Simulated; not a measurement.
Relaxed sheet of GaN (a trial structure of the honeycomb type), cell area A = 8.904 Å²:

```xyz
2
Lattice="3.2065 0.0000 0.0000 -1.6032 2.7769 0.0000 0.0000 0.0000 28.0000" Properties=species:S:1:pos:R:3 pbc="T T F"
Ga    0.0000    1.8513   14.0000
N     1.6032    0.9256   14.0000
```

Level of theory: DFT PBE+D3(BJ), scalar-relativistic, plane waves, PAW. Settings: cutoff 420 eV, Γ-centred mesh 12×12×1 on the computed 2-atom cell, Gaussian smearing of 0.02 eV; no spin polarisation. The sheet is isolated along c (Coulomb cut-off).

Under biaxial strain, atoms relaxed, stress positive in compression; ΔE is the free energy at this smearing, of which the stress is the derivative:

| strain (%) | σxx (N/m) | σyy (N/m) | ΔE (meV/cell) | thickness (Å) |
| --- | --- | --- | --- | --- |
| -2 | 4.491 | 4.491 | 47.47 | 0.000 |
| +2 | -3.509 | -3.509 | 41.02 | 0.000 |

(1) Which in-plane elastic constants follow from the stresses?

(2) Do the energies agree?

(3) The gap on the k mesh is 2.521 eV at −2 %, 2.185 eV unstrained and 1.818 eV at +2 %. What is its slope?

## Answers

(1) With εxx = εyy = ε the tension along x is (C11 + C12)ε. The central difference gives C11 + C12 = (4.491 − (-3.509))/0.04 = 200.0 N/m and C22 + C12 = 200.0 N/m. The layer modulus for a change of area, (C11 + C22 + 2C12)/4, is 100.0 N/m.

(2) The second difference [ΔE(−ε) + ΔE(+ε)]/(A·ε²) = (47.47 + 41.02) meV/(8.904 Å² × 0.0004) × 16.02 N/m per eV/Å² = 398.0 N/m should equal C11 + C22 + 2C12 = 400.0 N/m; they differ by 0.5 %, so the two routes agree. The stress in compression and in tension differ in size because of the third-order constants.

(3) On the stretched side -184 meV a percent, on the compressed side -168 meV a percent.

The flat GaN sheet resists a change of area with a modulus of 100.0 N/m, well below that of graphene or hexagonal BN. Its Ga–N bonds are longer and strongly polar, and the diffuse Ga 4p orbitals add little π bonding to the σ framework. The larger stress in compression reflects the usual bond anharmonicity, with repulsion rising faster on shortening than the restoring force does on stretching.

The gap narrows steadily from compression to tension. The likely reason is that the conduction-band edge has antibonding Ga s–N s character: longer bonds weaken this interaction and lower the edge, while the nonbonding N 2p states at the valence edge respond less. The steeper slope on the stretched side shows that a single linear deformation potential is only approximate over this range.

The zero thickness at −2 % is no evidence against buckling, since a flat starting geometry has no out-of-plane forces by symmetry and the two-atom cell excludes longer ripples.

Wall times with 2 atoms in the input, where recorded: PBE+D3(BJ) relaxation (5 runs), 19 to 24 s each; PBE+D3(BJ) cell relaxation, 27 s. They ran on one thread of AMD EPYC 7R43 (Zen 3). Launch command: `dft run input.yaml --threads 1 --pin off --max-ram 2560MiB --backend cpu --events-out ev --progress --plain --runs-dir out`. This isn't a like-for-like benchmark. The hosts were shared with other jobs. The program was a development build.
